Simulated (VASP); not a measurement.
A run of VASP 6.6.1:

Contents of INCAR:

```
SYSTEM = Pd
ALGO = Fast
EDIFF = 1E-6
EDIFFG = -0.02
ENCUT = 320
GGA = PS
IBRION = 2
ISIF = 2
ISMEAR = -1
LASPH = .TRUE.
LCHARG = .FALSE.
LREAL = .FALSE.
LWAVE = .FALSE.
NELM = 60
NSW = 40
PREC = Accurate
SIGMA = 0.05
```

File KPOINTS:

```
k-points
0
G
  5 5 5
  0 0 0
```

File POSCAR:

```
Pd
1.0
    7.7480000000      0.0000000000      0.0000000000
    0.0000000000      7.7480000000      0.0000000000
    0.0000000000      0.0000000000      7.7480000000
Pd
31
Direct
    0.0000000000      0.0000000000      0.5000000000
    0.0000000000      0.5000000000      0.0000000000
    0.0000000000      0.5000000000      0.5000000000
    0.5000000000      0.0000000000      0.0000000000
    0.5000000000      0.0000000000      0.5000000000
    0.5000000000      0.5000000000      0.0000000000
    0.5000000000      0.5000000000      0.5000000000
    0.0000000000      0.2500000000      0.2500000000
    0.0000000000      0.2500000000      0.7500000000
    0.0000000000      0.7500000000      0.2500000000
    0.0000000000      0.7500000000      0.7500000000
    0.5000000000      0.2500000000      0.2500000000
    0.5000000000      0.2500000000      0.7500000000
    0.5000000000      0.7500000000      0.2500000000
    0.5000000000      0.7500000000      0.7500000000
    0.2500000000      0.0000000000      0.2500000000
    0.2500000000      0.0000000000      0.7500000000
    0.2500000000      0.5000000000      0.2500000000
    0.2500000000      0.5000000000      0.7500000000
    0.7500000000      0.0000000000      0.2500000000
    0.7500000000      0.0000000000      0.7500000000
    0.7500000000      0.5000000000      0.2500000000
    0.7500000000      0.5000000000      0.7500000000
    0.2500000000      0.2500000000      0.0000000000
    0.2500000000      0.2500000000      0.5000000000
    0.2500000000      0.7500000000      0.0000000000
    0.2500000000      0.7500000000      0.5000000000
    0.7500000000      0.2500000000      0.0000000000
    0.7500000000      0.2500000000      0.5000000000
    0.7500000000      0.7500000000      0.0000000000
    0.7500000000      0.7500000000      0.5000000000
```

Potentials or basis: VASP PAW PBE potentials, release 64 (Pd).

Run with:

```console
$ cat potpaw_PBE.64/Pd/POTCAR > POTCAR
$ mpirun -np 1 vasp_std > vasp.out
```

Hardware: 1 thread of Intel(R) Xeon(R) Platinum 8259CL CPU @ 2.50GHz (Skylake/Cascade Lake), with other jobs on the host.

**Question.** How long does it take, and how much memory?

**Answer.** It took 58 min on 1 thread of Intel(R) Xeon(R) Platinum 8259CL CPU @ 2.50GHz (Skylake/Cascade Lake), on a shared host, peak memory 0.51 GiB. Counts: scf iterations 61, k points 10, ion steps 5.
